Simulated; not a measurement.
# MoH4Cl: which spin order is lowest?

Theory: DFT PBE, scalar-relativistic, plane waves, PAW. Cutoff 420 eV, Γ-centred meshes of about 0.25 Å⁻¹ or finer for metals and 0.3 Å⁻¹ for insulators (2π included), Gaussian smearing. Collinear spin where magnetic atoms keep a moment.

The cell below was relaxed from parallel moments. Cell and atoms were then relaxed again from each of the other starts listed; signs follow the order of the atoms, and wave vectors are in units of this cell's reciprocal vectors.

```
CELL_PARAMETERS angstrom
1.68657 0.97374 6.73127
-1.68657 0.97374 6.73127
0.00000 -1.94748 6.73127
ATOMIC_POSITIONS crystal
H 0.61925 0.11639 0.61925
H 0.11639 0.61925 0.61925
H 0.61925 0.61925 0.11639
H 0.16088 0.16088 0.16088
Mo 0.07803 0.07803 0.07803
Cl 0.65620 0.65620 0.65620
```

A. no spin polarisation
B. cell doubled with wave vector (0, ½, ½), moments reversed in the second half
C. parallel moments
D. cell doubled with wave vector (0, 0, ½), moments reversed in the second half

Problem. Which order is lowest, and what are the energies and moments?

Solution. C (ferromagnetic moments up to 0.3 μB) is lowest, 9 meV/atom under the next.

```
start      ends with  ΔE (meV/atom)  largest site moment (μB)  net moment (μB/atom)  V (Å³/atom)  gap on mesh (eV)  group
    C  ferromagnetic              0                      0.34                  0.16        11.05              0.00    R3m
    B     no moments              9                      0.00                  0.00        10.98              0.00    R3m
    D     no moments              9                      0.00                  0.00        10.98              0.00    R3m
    A     no moments              9                      0.00                  0.00        10.98              0.00    R3m
```

Only these collinear orders were computed, and a start whose moments die out ends in the non-magnetic state.

For metals, differences of a few meV/atom aren't resolved. No dispersion correction is applied, so the spacing and binding between layers, chains or molecules are poorly described.

Timing: 4 of the runs behind this (PBE cell relaxation; inputs of 6 to 12 atoms) took 2.1 to 18 min of wall time each, on one thread of Arm Neoverse V1. Launch command: `dft run input.yaml --threads 1 --pin off --max-ram 2560MiB --backend cpu --events-out ev --progress --plain --runs-dir out`. The hosts were shared with other jobs. The program was a development build.
